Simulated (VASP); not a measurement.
# SiC: NMR shieldings

Aim: NMR shielding tensors and field gradients of SiC. The cell has space group P6_3mc, a computed entry that need not be the common form of this compound. The start is a computed cell from the Materials Project.

Program: VASP 6.6.1. Level of theory: LDA; plane waves and PAW (Si, C), in the first sound run; inputs show where later runs differ. Results are calculated unless marked as measured.

### 1. The structure

The structure is hexagonal, space group P6_3mc (No. 186). The conventional cell has a = 3.076 Å, b = 3.076 Å, c = 10.071 Å, α = 90.00°, β = 90.00°, γ = 120.00°. Si has 4 C at 1.88 to 1.89 Å nearest. Nearest to Si lie 4 C at 1.88 to 1.89 Å. C has 4 Si at 1.88 to 1.89 Å nearest. Nearest to C lie 4 Si at 1.88 to 1.89 Å. Farther neighbours are not listed.

### 2. Relaxation

The atoms are relaxed first inside the given cell, which is kept (ISIF = 2), since values at the nuclei depend on the positions.

INCAR

```
SYSTEM = SiC
PREC = Accurate
ENCUT = 520
EDIFF = 1E-06
NELM = 100
ISMEAR = 0
SIGMA = 0.05
LREAL = .FALSE.
ALGO = Normal
GGA = CA
NBANDS = 24
LWAVE = .FALSE.
LCHARG = .FALSE.
KPAR = 4
IBRION = 2
NSW = 60
ISIF = 2
EDIFFG = -0.01
```

POSCAR

```
SiC
1.0
    3.0756941497      0.0000000000      0.0000000000
   -1.5378470748      2.6636292679      0.0000000000
    0.0000000000      0.0000000000     10.0706464800
Si C
4 4
Direct
    0.0000000000      0.0000000000      0.1878943800
    0.0000000000      0.0000000000      0.6878943800
    0.3333333333      0.6666666667      0.4378419800
    0.6666666667      0.3333333333      0.9378419800
    0.0000000000      0.0000000000      0.0004600500
    0.0000000000      0.0000000000      0.5004600500
    0.3333333333      0.6666666667      0.2498025900
    0.6666666667      0.3333333333      0.7498025900
```

KPOINTS

```
Automatic mesh
0
Gamma
8 8 2
0 0 0
```

PAW data sets: Si and C (PBE family, release 64).

Command:

```
> mpirun -np 4 vasp_std
```

Output:

```text
[banner, memory and clock lines left out]
running    4 mpi-ranks, on    1 nodes
 distrk:  each k-point on    1 cores,    4 groups
 distr:  one band on    1 cores,    1 groups

 POSCAR found type information on POSCAR SiC
 POSCAR found :  2 types and       8 ions
|                                                                             |
|               ----> ADVICE to this user running VASP <----                  |
|                                                                             |
|     You enforced a specific xc type in the INCAR file but a different       |
|     [... a line on the potential file left out ...]
|     I HOPE YOU KNOW WHAT YOU ARE DOING!                                     |
|                                                                             |

 LDA part: xc-table for (Slater(with rela. corr.)+CA(PZ))
 , standard interpolation
 POSCAR, INCAR and KPOINTS ok, starting setup
 FFT: planning ... GRIDC
 FFT: planning ... GRID_SOFT
 FFT: planning ... GRID
 WAVECAR not read
 entering main loop
       N       E                     dE             d eps       ncg     rms          rms(c)
DAV:   1     0.701756400611E+02    0.70176E+02   -0.14634E+04   960   0.121E+03
DAV:   2    -0.673546712092E+02   -0.13753E+03   -0.12948E+03  1360   0.198E+02
DAV:   3    -0.739984888362E+02   -0.66438E+01   -0.66101E+01  1280   0.423E+01
DAV:   4    -0.740835381004E+02   -0.85049E-01   -0.84977E-01  1248   0.568E+00
DAV:   5    -0.740852067763E+02   -0.16687E-02   -0.16684E-02  1264   0.746E-01    0.165E+01
DAV:   6    -0.666741948595E+02    0.74110E+01   -0.22116E+01  1224   0.212E+01    0.698E+00
DAV:   7    -0.664331134616E+02    0.24108E+00   -0.19435E+00  1328   0.653E+00    0.312E+00
DAV:   8    -0.663618331715E+02    0.71280E-01   -0.12602E-01  1176   0.176E+00    0.906E-01
DAV:   9    -0.663527475138E+02    0.90857E-02   -0.16397E-02  1248   0.671E-01    0.147E-01
DAV:  10    -0.663528416365E+02   -0.94123E-04   -0.12451E-03  1224   0.185E-01    0.702E-02
DAV:  11    -0.663528464024E+02   -0.47659E-05   -0.38134E-05  1224   0.401E-02    0.253E-02
DAV:  12    -0.663528419776E+02    0.44248E-05   -0.68779E-06  1256   0.127E-02    0.955E-03
DAV:  13    -0.663528415240E+02    0.45356E-06   -0.26760E-06  1008   0.716E-03
   1 F= -.66352842E+02 E0= -.66352842E+02  d E =-.663528E+02
 curvature:   0.00 expect dE= 0.000E+00 dE for cont linesearch  0.000E+00
 trial: gam= 0.00000 g(F)=  0.656E-05 g(S)=  0.000E+00 ort = 0.000E+00 (trialstep = 0.100E+01)
 search vector abs. value=  0.656E-05
 reached required accuracy - stopping structural energy minimisation
```

It took 19 s on 4 MPI ranks of Intel Xeon Platinum 8259CL at 2.50GHz (Skylake/Cascade Lake), shared host; peak memory 0.72 GiB.

Lines that name or quote the potential files are left out of all logs, and their timing lines are given in words.

Parts of OUTCAR (step 2):

```text
ion  position               nearest neighbor table
   1  0.000  0.000  0.188-   7 1.88   7 1.88   7 1.88   5 1.89   3 3.08   3 3.08   3 3.08   4 3.08
                             4 3.08   4 3.08
   2  0.000  0.000  0.688-   8 1.88   8 1.88   8 1.88   6 1.89   4 3.08   4 3.08   4 3.08   3 3.08
                             3 3.08   3 3.08
   3  0.333  0.667  0.438-   6 1.88   6 1.88   6 1.88   7 1.89   1 3.08   1 3.08   1 3.08   2 3.08
                             2 3.08   2 3.08
   4  0.667  0.333  0.938-   5 1.88   5 1.88   5 1.88   8 1.89   2 3.08   2 3.08   2 3.08   1 3.08
                             1 3.08   1 3.08
   5  0.000  0.000  0.000-   4 1.88   4 1.88   4 1.88   1 1.89
   6  0.000  0.000  0.500-   3 1.88   3 1.88   3 1.88   2 1.89
   7  0.333  0.667  0.250-   1 1.88   1 1.88   1 1.88   3 1.89
   8  0.667  0.333  0.750-   2 1.88   2 1.88   2 1.88   4 1.89

  LATTYP: Found a hexagonal cell.
 ALAT       =     3.0756941497
 C/A-ratio  =     3.2742678530

 Subroutine GETGRP returns: Found 12 space group operations
 (whereof  6 operations were pure point group operations)

The static configuration has the point symmetry C_3v.
 The point group associated with its full space group is C_6v.

 Found     20 irreducible k-points:

   k-points           NKPTS =     20   k-points in BZ     NKDIM =     20   number of bands    NBANDS=     24

   dimension x,y,z NGX =    24 NGY =   24 NGZ =   80
   dimension x,y,z NGXF=    48 NGYF=   48 NGZF=  160

   ENCUT  =  520.0 eV  38.22 Ry    6.18 a.u.   5.72  5.72 18.72*2*pi/ulx,y,z

   NELECT =      32.0000    total number of electrons

 k-points in reciprocal lattice and weights: Automatic mesh
   0.00000000  0.00000000  0.00000000       0.008
   0.12500000  0.00000000  0.00000000       0.047
   0.25000000  0.00000000  0.00000000       0.047
   0.37500000  0.00000000  0.00000000       0.047
   0.50000000  0.00000000  0.00000000       0.023
   0.12500000  0.12500000  0.00000000       0.047
   0.25000000  0.12500000  0.00000000       0.094
   0.37500000  0.12500000  0.00000000       0.094
   0.25000000  0.25000000  0.00000000       0.047
[...]
0.25000000  0.25000000  0.50000000       0.047
   0.37500000  0.25000000  0.50000000       0.047

 average (electrostatic) potential at core
       1 -79.8729       2 -79.8729       3 -79.9168       4 -79.9168       5 -44.7880
       6 -44.7880       7 -44.7312       8 -44.7312

 E-fermi :   8.2805

 k-point     1 :       0.0000    0.0000    0.0000
  band No.  band energies     occupation
    ...
     12       7.4270      2.00000
     13       7.4270      2.00000
     14       7.9634      2.00000
     15       8.0180      2.00000
     16       8.0180      2.00000
     17      13.1009      0.00000
     18      13.6660      0.00000
     19      14.3000      0.00000
     20      14.3726      0.00000
     21      14.8950      0.00000
    ...

 k-point     2 :       0.1250    0.0000    0.0000
  band No.  band energies     occupation
    ...
     12       6.9851      2.00000
     13       7.0632      2.00000
     14       7.0852      2.00000
     15       7.7772      2.00000
     16       7.8866      2.00000
     17      13.2053      0.00000
     18      13.8575      0.00000
     19      13.9711      0.00000
     20      14.6581      0.00000
     21      14.9285      0.00000
    ...

 k-point     3 :       0.2500    0.0000    0.0000
  band No.  band energies     occupation
    ...
     12       5.5481      2.00000
     13       6.3375      2.00000
     14       6.3745      2.00000
     15       7.1712      2.00000
     16       7.4639      2.00000
     17      11.7229      0.00000
     18      12.2463      0.00000
     19      13.0014      0.00000
     20      14.0613      0.00000
     21      14.6795      0.00000
    ...

  Total       -1.0910178     -1.0910178     -1.1168459     -0.0000000      0.0000000     -0.0000000
  in kB      -21.1869347    -21.1869347    -21.6885027     -0.0000000      0.0000000     -0.0000000
  external PRESSURE =     -21.3541240 kB  Pullay stress =       0.0000000 kB

  energy-cutoff  :      520.00
  volume of cell :       82.50
      direct lattice vectors                 reciprocal lattice vectors
     3.075694150  0.000000000  0.000000000     0.325129857  0.187713811  0.000000000
    -1.537847075  2.663629268  0.000000000     0.000000000  0.375427621  0.000000000
     0.000000000  0.000000000 10.070646480     0.000000000  0.000000000  0.099298491

 POSITION                                       TOTAL-FORCE (eV/Angst)
 -----------------------------------------------------------------------------------
      0.00000      0.00000      1.89222         0.000000      0.000000     -0.006059
      0.00000      0.00000      6.92754        -0.000000     -0.000000     -0.006059
     -0.00000      1.77575      4.40935         0.000000     -0.000000      0.005538
      1.53785      0.88788      9.44468        -0.000000      0.000000      0.005538
      0.00000      0.00000      0.00463        -0.000000     -0.000000     -0.000213
      0.00000      0.00000      5.03996         0.000000      0.000000     -0.000213
     -0.00000      1.77575      2.51567        -0.000000     -0.000000      0.000733
      1.53785      0.88788      7.55100         0.000000      0.000000      0.000733
 -----------------------------------------------------------------------------------
    total drift:                               -0.000000     -0.000000      0.000391

  FREE ENERGIE OF THE ION-ELECTRON SYSTEM (eV)
  ---------------------------------------------------
  free  energy   TOTEN  =       -66.3528415240 eV

  energy  without entropy=      -66.3528415240  energy(sigma->0) =      -66.35284152

 reached required accuracy - stopping structural energy minimisation

[... 3 further parts left out ...]
```

CONTCAR:

```
SiC
   1.00000000000000
     3.0756941496999999    0.0000000000000000    0.0000000000000000
    -1.5378470747999999    2.6636292679000002    0.0000000000000000
     0.0000000000000000    0.0000000000000000   10.0706464800000006
  Si              C
     4     4
Direct
     0.0000000000000000    0.0000000000000000    0.1878943800000030
     0.0000000000000000    0.0000000000000000    0.6878943800000030
     0.3333333332999970    0.6666666667000030    0.4378419800000017
     0.6666666667000030    0.3333333332999970    0.9378419800000017
     0.0000000000000000    0.0000000000000000    0.0004600500000009
     0.0000000000000000    0.0000000000000000    0.5004600500000009
     0.3333333332999970    0.6666666667000030    0.2498025900000016
     0.6666666667000030    0.3333333332999970    0.7498025900000016
```

The PAW data sets were made with PBE, though LDA sets exist; this is a small mismatch. The run keeps the 12 symmetry operations of its start, so it cannot find a distortion of lower symmetry.

Hardly anything moved in the relaxation; the energy changed by under 0.2 meV an atom.

This step gave:

* free energy (TOTEN): -66.3528 eV
* Fermi energy: 8.280 eV
* pressure: -2.135 GPa

At LDA, with these data sets, the largest force is down to 0.0061 eV/Å.

### 3. Ground state

A ground-state run shows first whether the cell has a gap, which the next steps need; its size sets how fine their mesh has to be.

INCAR

```
SYSTEM = SiC
PREC = Accurate
ENCUT = 520
EDIFF = 1E-07
NELM = 100
ISMEAR = 0
SIGMA = 0.01
LREAL = .FALSE.
ALGO = Normal
GGA = CA
NBANDS = 24
LORBIT = 11
LWAVE = .FALSE.
LCHARG = .FALSE.
KPAR = 4
```

POSCAR is that of step 2.

KPOINTS

```
Automatic mesh
0
Gamma
8 8 3
0 0 0
```

Command:

```
> mpirun -np 4 vasp_std
```

Output:

```text
[banner, memory and clock lines left out]
running    4 mpi-ranks, on    1 nodes
 distrk:  each k-point on    1 cores,    4 groups
 distr:  one band on    1 cores,    1 groups

 POSCAR found type information on POSCAR SiC
 POSCAR found :  2 types and       8 ions
 [... a notice as in an earlier step ...]

 LDA part: xc-table for (Slater(with rela. corr.)+CA(PZ))
 , standard interpolation
 POSCAR, INCAR and KPOINTS ok, starting setup
 FFT: planning ... GRIDC
 FFT: planning ... GRID_SOFT
 FFT: planning ... GRID
 WAVECAR not read
 entering main loop
       N       E                     dE             d eps       ncg     rms          rms(c)
DAV:   1     0.682668344503E+02    0.68267E+02   -0.14588E+04   960   0.121E+03
DAV:   2    -0.672410836309E+02   -0.13551E+03   -0.12697E+03  1328   0.196E+02
DAV:   3    -0.739931756296E+02   -0.67521E+01   -0.67116E+01  1280   0.431E+01
DAV:   4    -0.740834732593E+02   -0.90298E-01   -0.90226E-01  1232   0.582E+00
DAV:   5    -0.740853449056E+02   -0.18716E-02   -0.18712E-02  1272   0.783E-01    0.165E+01
DAV:   6    -0.666725831569E+02    0.74128E+01   -0.22111E+01  1224   0.212E+01    0.698E+00
DAV:   7    -0.664337792067E+02    0.23880E+00   -0.19806E+00  1352   0.656E+00    0.312E+00
DAV:   8    -0.663625430202E+02    0.71236E-01   -0.12804E-01  1208   0.177E+00    0.909E-01
DAV:   9    -0.663533391531E+02    0.92039E-02   -0.16890E-02  1256   0.678E-01    0.147E-01
DAV:  10    -0.663534332668E+02   -0.94114E-04   -0.12273E-03  1224   0.186E-01    0.702E-02
DAV:  11    -0.663534384022E+02   -0.51354E-05   -0.35637E-05  1224   0.392E-02    0.255E-02
DAV:  12    -0.663534339121E+02    0.44901E-05   -0.67603E-06  1256   0.125E-02    0.948E-03
DAV:  13    -0.663534334859E+02    0.42617E-06   -0.27459E-06  1240   0.707E-03    0.151E-03
DAV:  14    -0.663534335127E+02   -0.26831E-07   -0.81776E-08   912   0.175E-03
   1 F= -.66353434E+02 E0= -.66353434E+02  d E =-.119959E-56
```

The job ended after 20 s (4 MPI ranks; peak memory 0.71 GiB; 77 s of CPU time).

From OUTCAR (step 3):

```text
 Found     20 irreducible k-points:

   NELECT =      32.0000    total number of electrons

 E-fermi :   8.1281

 k-point     1 :       0.0000    0.0000    0.0000
  band No.  band energies     occupation
    ...
     12       7.4270      2.00000
     13       7.4270      2.00000
     14       7.9633      2.00000
     15       8.0179      2.00000
     16       8.0179      2.00000
     17      13.1008      0.00000
     18      13.6659      0.00000
     19      14.3000      0.00000
     20      14.3726      0.00000
     21      14.8949      0.00000
    ...

 k-point     2 :       0.1250    0.0000    0.0000
  band No.  band energies     occupation
    ...
     12       6.9850      2.00000
     13       7.0631      2.00000
     14       7.0851      2.00000
     15       7.7772      2.00000
     16       7.8865      2.00000
     17      13.2053      0.00000
     18      13.8576      0.00000
     19      13.9710      0.00000
     20      14.6580      0.00000
     21      14.9285      0.00000
    ...

  Total       -1.0872442     -1.0872442     -1.1236425     -0.0000000      0.0000000      0.0000000
  in kB      -21.1136544    -21.1136544    -21.8204882     -0.0000000      0.0000000      0.0000000
  external PRESSURE =     -21.3492657 kB  Pullay stress =       0.0000000 kB

 POSITION                                       TOTAL-FORCE (eV/Angst)
 -----------------------------------------------------------------------------------
      0.00000      0.00000      1.89222        -0.000000     -0.000000     -0.004618
      0.00000      0.00000      6.92754        -0.000000      0.000000     -0.004618
     -0.00000      1.77575      4.40935        -0.000000     -0.000000      0.003861
      1.53785      0.88788      9.44468         0.000000      0.000000      0.003861
      0.00000      0.00000      0.00463        -0.000000      0.000000     -0.001065
      0.00000      0.00000      5.03996         0.000000      0.000000     -0.001065
     -0.00000      1.77575      2.51567        -0.000000     -0.000000      0.001821
      1.53785      0.88788      7.55100         0.000000     -0.000000      0.001821
 -----------------------------------------------------------------------------------
    total drift:                               -0.000000     -0.000000      0.000039

  FREE ENERGIE OF THE ION-ELECTRON SYSTEM (eV)
  ---------------------------------------------------
  free  energy   TOTEN  =       -66.3534335127 eV

  energy  without entropy=      -66.3534335127  energy(sigma->0) =      -66.35343351

 total charge
# of ion       s       p       d       tot
------------------------------------------
    1        0.708   0.975   0.000   1.682
    2        0.708   0.975   0.000   1.682
    3        0.707   0.976   0.000   1.683
    4        0.707   0.976   0.000   1.683
    5        0.822   1.711   0.000   2.533
    6        0.822   1.711   0.000   2.533
    7        0.822   1.713   0.000   2.535
    8        0.822   1.713   0.000   2.535
--------------------------------------------------
tot          6.117  10.749   0.000  16.866

[... 8 parts as in an earlier step ...]

[... 6 further parts left out ...]
```

The gap is read on the k-mesh alone, so it is an upper bound where the band edges lie off the mesh.

Numbers from this step:

| Quantity | Value |
| --- | --- |
| free energy (TOTEN) | -66.3534 eV |
| Fermi energy | 8.128 eV |
| gap on the k-mesh | 2.170 eV |
| least direct gap on the k-mesh | 3.304 eV |

The cell has a gap of 2.17 eV on this mesh and a pressure of -2.1 GPa, which holds the misfit of the given cell and coordinates with this functional, and any error of cutoff, mesh and data sets.

[end of part 1 of 5]

[Lines on the potential files, build, host, timing and source positions are cut from VASP's logs without a mark.]

[Logs are printed without paths, hosts, clocks, repeated set-up lines and the standing remarks that a program may print on its own settings, such as how far it seeks lower states.]

[Hosts, paths, dates, database ids (printed as entryN), source tags and the programs' standing remarks are cut or masked in the printed files.]
